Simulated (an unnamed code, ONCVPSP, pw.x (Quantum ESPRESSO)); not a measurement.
## Ta: does the ONCV potential hold in the solid?

| Item | Value |
| --- | --- |
| Element | Ta (Z = 73) |
| Generator | ONCVPSP 4.0.1.1 (patched build) |
| Type | optimised norm-conserving Vanderbilt (ONCV) |
| Functional | LDA (Perdew-Wang 92) |
| Relativity | scalar-relativistic |
| Frozen core | [Kr] 4d10 4f14 |
| Valence charge | 13 |
| Reference configuration | 5s2 5p6 5d3 6s2 |
| Partial waves | 5s+6s: rc 1.90 bohr, ncon 5, nbas 10, qcut 4.9 1/bohr, 2 projectors; 5p: rc 1.60 bohr, ncon 3, nbas 7, qcut 7.9 1/bohr, 1 projector; 5d: rc 2.30 bohr, ncon 4, nbas 8, qcut 6.5 1/bohr, 1 projector; f scattering state at 0.37 Ha: rc 2.50 bohr, ncon 4, nbas 9, qcut 5.1 1/bohr, 2 projectors, debl 3.3 Ha |
| Local potential | polynomial inside 1.25 bohr (lpopt 5, dvloc0 4 Ha) |
| Core correction | none |

Atomic tests: cutoffs needed: 21 Ha and 69 Ha (the cutoffs (Ha) at which the residual kinetic energy of the hardest occupied pseudo-wave falls to 1 and 0.1 mHa per electron); ghost test: no bound ghost flagged; no localised positive-energy state flagged; largest excitation error: -13 meV (all-electron minus pseudo) for 5s2 5p6 5d2 6s0, out of 4 test configurations.

Crystal test: fcc Ta in pw.x 7.5, no spin, 14³ k-points, Fermi–Dirac smearing 0.01 Ry, cutoffs 160/640 Ry. The reference is all-electron LAPW (unnamed code) with the same functional, mesh and smearing; V0 and B0 come from Birch–Murnaghan fits to the pressures at five volumes. Errors are pseudo minus all-electron; Δ is the rms difference of the E(V) curves that follow from these fits, minima aligned, over ±6 % about the mean V0. Mesh and smearing are coarse, so the numbers serve the comparison and aren't converged zero-temperature values; the lattice is a test structure that the element need not adopt.

| V (Å³/atom) | P all-electron (GPa) | P pseudo (GPa) |
| --- | --- | --- |
| 16.944 | 10.56 | 8.30 |
| 17.390 | 4.48 | 2.34 |
| 17.836 | -0.93 | -2.96 |
| 18.282 | -5.75 | -7.67 |
| 18.728 | -10.03 | -11.87 |

All-electron: a0 = 4.141 Å (V0 = 17.76 Å³/atom), B0 = 207.3 GPa.

Pseudopotential: mean pressure error (GPa): -2.04; a0 (Å): 4.128; a0 error (%): -0.33; B0 error (%): +1.6; Δ (meV/atom): 8.0.

Q: At the middle volume, how do free energy and pressure move when the wave cutoff is lowered (ecutrho kept at four times it)?

A:

```csv
cutoff (Ry),shift of F (meV/atom),shift of P (GPa)
72,+13.6,+0.07
96,+9.6,-0.01
128,+5.9,+0.07
```

Input at the middle volume:

```
&control
  calculation='scf', prefix='x', pseudo_dir='./', outdir='./tmp', tstress=.true., disk_io='low'
/
&system
  ibrav=0, nat=1, ntyp=1, ecutwfc=160, ecutrho=640, nbnd=14,
  occupations='smearing', smearing='fd', degauss=0.01
/
&electrons
  conv_thr=1e-09, mixing_beta=0.4, electron_maxstep=70
/
ATOMIC_SPECIES
Ta 1.0 Ta.UPF
CELL_PARAMETERS angstrom
  0.00000000 2.07374725 2.07374725
  2.07374725 0.00000000 2.07374725
  2.07374725 2.07374725 0.00000000
ATOMIC_POSITIONS crystal
Ta 0.0000 0.0000 0.0000
K_POINTS automatic
14 14 14 0 0 0
```

```bash
pw.x < Ta.scf.in > Ta.scf.out
```

Lines of the output:

```
Message from routine setup:
     using ibrav=0 with symmetry is DISCOURAGED, use correct ibrav instead
     lattice parameter (alat)  =       5.5420  a.u.
     unit-cell volume          =     120.3633 (a.u.)^3
     number of electrons       =        13.00
     number of Kohn-Sham states=           14
     kinetic-energy cutoff     =     160.0000  Ry
     charge density cutoff     =     640.0000  Ry
     scf convergence threshold =      1.0E-09
     Exchange-correlation= SLA  PW   NOGX NOGC
     number of k points=   104  Fermi-Dirac smearing, width (Ry)=  0.0100
     iteration #  1     ecut=   160.00 Ry     beta= 0.40
     total energy              =    -117.44397500 Ry
     estimated scf accuracy    <       0.02532393 Ry
     iteration #  2     ecut=   160.00 Ry     beta= 0.40
     total energy              =    -117.44347267 Ry
     estimated scf accuracy    <       0.00446061 Ry
     iteration #  3     ecut=   160.00 Ry     beta= 0.40
     total energy              =    -117.44398471 Ry
     estimated scf accuracy    <       0.00020034 Ry
     iteration #  4     ecut=   160.00 Ry     beta= 0.40
     total energy              =    -117.44399716 Ry
     estimated scf accuracy    <       0.00000429 Ry
     iteration #  5     ecut=   160.00 Ry     beta= 0.40
     total energy              =    -117.44399815 Ry
     estimated scf accuracy    <       0.00000015 Ry
     iteration #  6     ecut=   160.00 Ry     beta= 0.40
     the Fermi energy is    18.6190 ev
!    total energy              =    -117.44399815 Ry
     estimated scf accuracy    <          2.5E-10 Ry
     smearing contrib. (-TS)   =      -0.00546615 Ry
     The total energy is F=E-TS. E is the sum of the following terms:
     one-electron contribution =     -19.89241133 Ry
     hartree contribution      =      14.79223335 Ry
     xc contribution           =     -13.47660395 Ry
     ewald contribution        =     -98.86175007 Ry
     convergence has been achieved in   6 iterations
          total   stress  (Ry/bohr**3)                   (kbar)     P=      -29.59
```

The run at the middle volume (104 k-points, 6 iterations) took about 2.4 min on one core of a shared host (Neoverse-N1, 64 threads, 124 GiB, load 50).
